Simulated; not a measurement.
Computed with DFT PBE, scalar-relativistic, plane waves, PAW. Settings: cutoff 420 eV, Γ-centred meshes spaced at most about 0.3 Å⁻¹, and about 0.25 Å⁻¹ or finer for metals (2π included), Gaussian smearing. No spin polarisation.

These are static total energies at zero pressure.

Task: Order these relaxed structures of Cu₃O₂ by energy, lowest first, with the energy over the lowest of them.
A.

```cif
data_structure
_symmetry_space_group_name_H-M 'P-3m1'
_symmetry_Int_Tables_number 164
_cell_length_a 2.8986
_cell_length_b 2.8986
_cell_length_c 7.0801
_cell_angle_alpha 90.000
_cell_angle_beta 90.000
_cell_angle_gamma 120.000
_cell_volume 51.52
loop_
_atom_site_label
_atom_site_type_symbol
_atom_site_symmetry_multiplicity
_atom_site_Wyckoff_symbol
_atom_site_fract_x
_atom_site_fract_y
_atom_site_fract_z
_atom_site_occupancy
Cu1 Cu 1 a 0.00000 0.00000 0.00000 1
Cu2 Cu 2 d 0.33333 0.66667 0.63566 1
O1 O 2 d 0.33333 0.66667 0.17418 1
```

B.

```cif
data_structure
_symmetry_space_group_name_H-M 'R-3m:H'
_symmetry_Int_Tables_number 166
_cell_length_a 5.9260
_cell_length_b 5.9260
_cell_length_c 6.5874
_cell_angle_alpha 90.000
_cell_angle_beta 90.000
_cell_angle_gamma 120.000
_cell_volume 200.34
loop_
_atom_site_label
_atom_site_type_symbol
_atom_site_symmetry_multiplicity
_atom_site_Wyckoff_symbol
_atom_site_fract_x
_atom_site_fract_y
_atom_site_fract_z
_atom_site_occupancy
Cu1 Cu 9 d 0.33333 0.16667 0.16667 1
O1 O 6 c 0.00000 0.00000 0.26297 1
```

C.

```cif
data_structure
_symmetry_space_group_name_H-M 'I4/mmm'
_symmetry_Int_Tables_number 139
_cell_length_a 4.0670
_cell_length_b 4.0670
_cell_length_c 7.3395
_cell_angle_alpha 90.000
_cell_angle_beta 90.000
_cell_angle_gamma 90.000
_cell_volume 121.40
loop_
_atom_site_label
_atom_site_type_symbol
_atom_site_symmetry_multiplicity
_atom_site_Wyckoff_symbol
_atom_site_fract_x
_atom_site_fract_y
_atom_site_fract_z
_atom_site_occupancy
Cu1 Cu 4 d 0.50000 0.00000 0.25000 1
Cu2 Cu 2 a 0.00000 0.00000 0.00000 1
O1 O 4 c 0.50000 0.00000 0.00000 1
```

D.

```cif
data_structure
_symmetry_space_group_name_H-M 'R-3m:H'
_symmetry_Int_Tables_number 166
_cell_length_a 2.9252
_cell_length_b 2.9252
_cell_length_c 20.7537
_cell_angle_alpha 90.000
_cell_angle_beta 90.000
_cell_angle_gamma 120.000
_cell_volume 153.79
loop_
_atom_site_label
_atom_site_type_symbol
_atom_site_symmetry_multiplicity
_atom_site_Wyckoff_symbol
_atom_site_fract_x
_atom_site_fract_y
_atom_site_fract_z
_atom_site_occupancy
Cu1 Cu 3 a 0.00000 0.00000 0.00000 1
Cu2 Cu 6 c 0.00000 0.00000 0.21113 1
O1 O 6 c 0.33333 0.66667 0.06011 1
```

Result: B (0 meV/atom), C (85 meV/atom), D (133 meV/atom), A (165 meV/atom). Forms: B R-3m; C I4/mmm; D anti-tetradymite type, R-3m; A P-3m1. Counting O atoms around Cu (those within 1.25 times the shortest such distance or 1.15 times the sum of covalent radii; a slash parts the counts of unlike sites): B has Cu 2; C has Cu 2/4; D has Cu 3/6; A has Cu 3/6. Origin: A, B and D, invented; C, reached from a Materials Project cell.

In R-3m at 13.4 Å³/atom, I4/mmm, R-3m at 10.3 Å³/atom, P-3m1 an odd number of electrons in the primitive cell allows no gap without spin; a larger cell or a magnetic state could open one. A magnetic state wasn't ruled out in cells without spin, among them R-3m at 13.4 Å³/atom, I4/mmm, R-3m at 10.3 Å³/atom, P-3m1. No Hubbard U is applied to the 3d shell of Cu. Cells relaxed within their symmetry can be saddle points. Some structure types and database cells were kept out of the candidates from the start, so a known form may be missing.
